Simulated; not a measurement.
Structure optimisation: ruthenium, A15

Method: DFT, BLYP, plane waves (420 eV) with PAW, scalar-relativistic. The PAW files were generated under PBE, with cores re-solved for the functional.

k-point mesh 6×6×6, Fermi-Dirac smearing 0.1 eV, no spin polarisation. Cell and atoms relax.

Starting structure:

```xyz
8
Lattice="4.7686 0.0000 0.0000 0.0000 4.7686 0.0000 0.0000 0.0000 4.7686" Properties=species:S:1:pos:R:3 pbc="T T T"
Ru    0.0000    0.0000    0.0000
Ru    2.3843    2.3843    2.3843
Ru    1.1922    0.0000    2.3843
Ru    3.5765    0.0000    2.3843
Ru    2.3843    1.1922    0.0000
Ru    2.3843    3.5765    0.0000
Ru    0.0000    2.3843    1.1922
Ru    0.0000    2.3843    3.5765
```

Task: The pressure at the start is 29.6 GPa. By how much does the volume change?

Result: From 13.55 to 14.92 Å³ per atom, 10.1 %. The final cell has a = 4.923 Å.

Task: How much energy does the relaxation gain?

Result: 114.8 meV per atom.

Path of the relaxation (the plane waves are chosen anew near the end, which can shift the energy a little):

```
step  E − E(final) (meV/atom)  V (Å³/atom)  P (GPa)  max force (eV/Å)
   0                   114.78       13.555    29.63             0.000
   1                    25.43       15.635   -10.45             0.000
   2                     1.38       15.034    -1.95             0.000
   3                     0.60       14.914    -0.01             0.000
   4                     0.00       14.914     0.07             0.000
   5                     0.00       14.918     0.00             0.000
   6                     0.00       14.918     0.00             0.000
```

Timing: the BLYP relaxation behind this (8 atoms in its input) took 14 s on 4 threads of Arm Neoverse V2, with a peak memory of 0.56 GiB. Command: `dft run input.yaml --threads 4 --pin off --max-ram 8192MiB --backend cpu --events-out ev --progress --plain --runs-dir out`. The host was shared with other jobs. The program was a development build.
